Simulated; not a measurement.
# Sm2F: competing structures

Method: DFT PBE, scalar-relativistic, plane waves, PAW, and for the lanthanide a 4f-in-core norm-conserving potential. All cells share a 690 eV cutoff and Γ-centred k meshes spaced at most about 0.3 Å⁻¹ (about 0.25 or finer for metals, 2π included). No spin polarisation.

Energies over the elements count from the elements' standard structures at the same level (F₂ as a molecule), with no fitted energy shifts.

Temperature and zero-point effects are left out. The comparison covers the computed candidates alone. In P-4m2, P4/mmm, P6/mmm at 25.6 Å³/atom, P6/mmm at 27.2 Å³/atom, F-43m an odd number of valence electrons (the lanthanide is held trivalent, its 4f shell in the core) allows no gap without spin; another valence of the lanthanide, a larger cell or a magnetic state could open one.

Invented guesses were relaxed alike, and ends that match in structure were merged. ΔE counts from the first row. Coordination counts F atoms around Sm (those within 1.25 times the shortest such distance or 1.15 times the sum of covalent radii, 1.27 where that leaves under three; the shortest distance is added where it exceeds 1.18 times the sum of covalent radii; a slash parts the counts of unlike sites). The ends were matched against large subsets of the Crystallography Open Database and the Materials Project, so a missing match doesn't prove that a structure is unreported.

```tsv
#	reached from	type and space group	atoms	Å³/atom	coordination	ΔE (meV/atom)	gap on mesh (eV)	in databases
1	HoSb2 type (C222), changed on relaxing	P-4m2 (No. 115)	3	27.2	Sm 2	0	0.00	no match
2	random cell	P4/mmm (No. 123)	3	23.8	Sm 4	735	0.00	no match
3	random cell	P6/mmm (No. 191)	3	25.6	Sm 3	1286	0.00	no match
4	DyCd2 type (P6/mmm)	P6/mmm (No. 191)	3	27.2	Sm 6 from 3.5 Å	1538	0.00	no match
5	Cu2Se type (F-43m)	F-43m (No. 216)	3	23.9	Sm 4/6 from 3.3 Å	1702	0.00	no match
```

The lowest: Space group P-4m2 (No. 115), tetragonal, a = 3.813 Å, c = 5.622 Å. Sm has 2 F at 2.37 Å and 12 Sm at 3.81–3.90 Å; F has 4 Sm at 2.37 Å. Its energy over the elements is −1.58 eV/atom. It lies below the elements, which doesn't yet make it stable against other compounds or structures. An observed structure of this formula, if there is one, may be missing.

```yaml
crystal:
  lattice:
    - [3.81297, 0.00000, 0.00000]
    - [0.00000, 3.81297, 0.00000]
    - [0.00000, 0.00000, 5.62208]
  atoms:
    - { symbol: Sm, position: [0.00000, 0.50000, 0.25113] }
    - { symbol: Sm, position: [0.50000, 0.00000, 0.74887] }
    - { symbol: F, position: [0.00000, 0.00000, 0.00000] }
```

The second: Space group P4/mmm (No. 123), tetragonal, a = 4.689 Å, c = 3.242 Å. Sm has 4 F at 2.85 Å and 6 Sm at 3.24–3.32 Å; F is surrounded by 8 Sm at 2.85 Å and 2 F at 3.24 Å. Counting F atoms around Sm, the first has Sm 2 and the second has Sm 4. Cells relaxed within their symmetry can be saddle points. Some structure types and database cells were kept out of the candidates from the start, so a known form may be missing.

The lanthanide is trivalent by construction, without f bands, f moments or other valences. The reference runs of the other elements, and any phases without the lanthanide, used 420 eV, which shifts energies against them by under 10 meV/atom. The lanthanide's reference is the lowest of its hcp, dhcp and fcc cells.
